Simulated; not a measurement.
# Ga7Se12: the cost of one run

Program: an electronic-structure code. Level of theory: DFT PBEsol, scalar-relativistic, plane waves, PAW. These are calculated values, not measurements.

1 further run of the same task is left out (it didn't finish).

**1. The system as given**

It takes space group Cc (No. 9, monoclinic). Conventional cell: a = 6.648 Å, b = 11.654 Å, c = 6.638 Å, α = 90.00°, β = 108.85°, γ = 90.00°. Ga (site symmetry 1) has 4 Se at 2.35 to 2.46 Å as nearest neighbours. Ga (site symmetry 1) is surrounded by 4 Se at 2.34 to 2.46 Å. Se (site symmetry 1) is surrounded by 3 Ga at 2.45 to 2.46 Å. Se (site symmetry 1) is surrounded by 2 Ga at 2.34 to 2.35 Å.

Structure file:

```
Ga Se
1.0
     3.32371   -5.82688   -0.02042
     3.32371    5.82688   -0.02042
    -2.10621    0.00000    6.29469
Ga Se
4 6
Direct
  0.21858 0.72130 0.99530
  0.72130 0.21858 0.49530
  0.58535 0.41413 0.99905
  0.41413 0.58535 0.49905
  0.62280 0.09734 0.10619
  0.09734 0.62280 0.60619
  0.25057 0.40647 0.11085
  0.40647 0.25057 0.61085
  0.95363 0.78944 0.14101
  0.78944 0.95363 0.64101
```

It is the result of an earlier relaxation at this level (volume 24.33 Å³/atom; gap on the mesh: 1.07 eV).

Reference energy of this cell: -47523.6514 eV (10 atoms, 6×6×4 mesh, zero smearing).

**2. Next cell: 1 of 8 Ga atoms taken out at random**

From a supercell with 8 Ga sites, 1 are emptied at random; the cell stays neutral and all atoms are shaken by 0.02 Å.

The cell holds 7 Ga, 12 Se: a = 6.648 Å, b = 8.649 Å, c = 8.649 Å, α = 84.71°, β = 82.17°, γ = 82.17°.

**3. Relaxation without symmetry, coarse mesh**

A cheap relaxation: coarse mesh, no symmetry, loose thresholds.

Contents of input.yaml:

```yaml
crystal:
  lattice:
    - [-6.6474105269, 0.0, 0.0408379863]
    - [-1.2174933418, 5.8268843413, -6.2742730849]
    - [-1.2174933418, -5.8268843413, -6.2742730849]
  atoms:
    - { symbol: Ga, position: [0.5230846868, 0.2540551161, 0.7534164515] }
    - { symbol: Ga, position: [0.024937276, 0.755378154, 0.2475648892] }
    - { symbol: Ga, position: [0.2757481349, 0.9992094434, 0.5045661966] }
    - { symbol: Ga, position: [0.7777823339, 0.5007226137, 0.0057922325] }
    - { symbol: Ga, position: [0.0018733701, 0.4159171652, 0.5871858035] }
    - { symbol: Ga, position: [0.2521919376, 0.3343896566, 0.1615128179] }
    - { symbol: Ga, position: [0.7494284024, 0.8367575664, 0.6618374956] }
    - { symbol: Se, position: [0.196077258, 0.1900270567, 0.7084457655] }
    - { symbol: Se, position: [0.6948516541, 0.6830017866, 0.2063399948] }
    - { symbol: Se, position: [0.4444023525, 0.4565127163, 0.9387929753] }
    - { symbol: Se, position: [0.9378812141, 0.9602600822, 0.436485342] }
    - { symbol: Se, position: [0.2240985505, 0.5236483731, 0.3637825551] }
    - { symbol: Se, position: [0.7287224664, 0.018762439, 0.8643288846] }
    - { symbol: Se, position: [0.4780720323, 0.1165479879, 0.2708427088] }
    - { symbol: Se, position: [0.9778292066, 0.615876511, 0.770892744] }
    - { symbol: Se, position: [0.6963698602, 0.3477136583, 0.5111220037] }
    - { symbol: Se, position: [0.1998065742, 0.8472013145, 0.0106476205] }
    - { symbol: Se, position: [0.9453502598, 0.2624711521, 0.0963986336] }
    - { symbol: Se, position: [0.4482361019, 0.7620281108, 0.5978643273] }
  symmetry: { detect: false }
basis:
  ecutwfc: 420
kpoints:
  mp_grid: { grid: [2, 2, 2], shift: [0.5, 0.5, 0.5] }
hamiltonian:
  xc: pbesol
scf:
  occupations: { method: gaussian, width: 0.1 }
  lower_state_search: "off"
output:
  forces: true
  stress: true
  eigenvalues: true
relax:
  adjacent_minimum: "off"
  f_tol: 0.04
  max_steps: 50
  cell: { stress_tol: 0.3 }
```

Launch:

```
> dft run input.yaml --threads 4 --pin off --max-ram 9216MiB --backend cpu --events-out ev --progress --plain --runs-dir out
```

Q: Estimate wall time and peak memory on 4 threads of AMD EPYC 7R43 (Zen 3), shared host.

About 5.3 min, with a peak of 1.8 GiB.
